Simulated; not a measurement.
## What relativity does to NbRu

```xyz
2
Lattice="3.1735 0.0000 0.0000 0.0000 3.1735 0.0000 0.0000 0.0000 3.1735" Properties=species:S:1:pos:R:3 pbc="T T T"
Nb    0.0000    0.0000    0.0000
Ru    1.5868    1.5868    1.5868
```

The cell comes from a relaxation on PAW files under the same functional, begun from a database entry that needn't be the ground state.

All-electron LAPW under PBE, with a Γ-centred 13×13×13 k mesh, Fermi–Dirac smearing of 0.05 eV, no spin polarisation. The basis error target is 0.5 meV/atom. The same cell is solved at each level of relativity (Schrödinger's equation, the scalar-relativistic one, Dirac's), and each level may then relax the cell.

The elements are taken as Nb bcc, Ru hcp, each relaxed on PAW files under the same functional and computed by the same method as the compound; zero-point and thermal terms are left out. Formation energies keep the scalar-relativistic cells of compound and elements, so at the other levels neither side is at rest.

| level | P at the cell (GPa) | gap (eV) | ΔE(formation) at the fixed cells (eV/atom) | relaxed V (Å³/atom) |
| --- | --- | --- | --- | --- |
| scalar-relativistic | -0.03 | 0.00 | -0.166 | 15.98 |
| non-relativistic | ? | 0.00 | -0.154 | 16.27 |
| with spin–orbit coupling | 0.06 | 0.00 | -0.167 | 15.98 |

(1) Fill in "P at the cell (GPa)" for the row "non-relativistic".

(2) Does scalar relativity shrink or swell this crystal?

(3) How do the Löwdin populations move when relativity is switched off?

Results:

(1) 4.06.

(2) It shrinks it by 1.8 % in volume against the non-relativistic cell.

(3) Nb 5s 0.78 → 0.74, Nb 4d 4.16 → 4.21, Ru 5s 0.75 → 0.71, Ru 4d 7.30 → 7.37 electrons an atom. The projections hold only the shells that the free atoms fill, so charge of other character is partly counted to these shells and partly left out.

Timing: 6 timed runs behind this (inputs of 2 atoms) needed 46 s to 15 min of wall time each (median 93 s), on one thread of Arm Neoverse V1. Launch command: `dft run input.yaml --threads 1 --pin off --max-ram 2048MiB --backend cpu --events-out ev --progress --plain --runs-dir out`. The hosts were shared with other jobs. The program was a development build.
